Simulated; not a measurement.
All numbers below come from an electronic-structure code, DFT PBE, scalar-relativistic, plane waves, PAW. All cells share a 420 eV cutoff and Γ-centred k meshes spaced at most about 0.3 Å⁻¹ (about 0.25 or finer for metals, 2π included). No spin polarisation.

All energies are static (0 K, no zero-point motion).

Question: Order these relaxed structures of GaHg2 by energy, lowest first, with the energy over the lowest of them.
A. Space group P6/mmm (No. 191), hexagonal, a = 5.370 Å, c = 2.942 Å. Ga is surrounded by 2 Ga at 2.94 Å and 12 Hg at 3.43 Å; around Hg lie 5 Hg at 2.94–3.10 Å and 6 Ga at 3.43 Å.
B. Space group Fd-3m (No. 227), cubic, a = 8.559 Å. Around Ga lie 12 Hg at 3.55 Å and 4 Ga at 3.71 Å; around Hg lie 6 Hg at 3.03 Å and 6 Ga at 3.55 Å.
C. Space group P4_2/mnm (No. 136), tetragonal, a = 7.027 Å, c = 3.464 Å. Ga is surrounded by 6 Hg at 2.70–2.85 Å and 2 Ga at 3.46 Å; Hg is surrounded by 3 Ga at 2.70–2.85 Å.

Answer: C (0 meV/atom), A (24 meV/atom), B (116 meV/atom). Forms: C rutile type, P4_2/mnm; A P6/mmm; B cubic Laves (C15) type, Fd-3m. Counting all near atoms (those within 1.25 times the shortest distance at each site; a plus sign parts nearer from farther groups): C has Ga 6, Hg 3; A has Ga 2+12, Hg 5+6; B has Ga 16, Hg 6+6. All come from invented guesses. Even the lowest of the cells shown lies +0.07 eV/atom against the elements.

For metals, differences of a few meV/atom aren't resolved. These runs have no spin–orbit coupling, which can matter for Hg. Cells relaxed within their symmetry can be saddle points. Some structure types and database cells were kept out of the candidates from the start, so a known form may be missing.
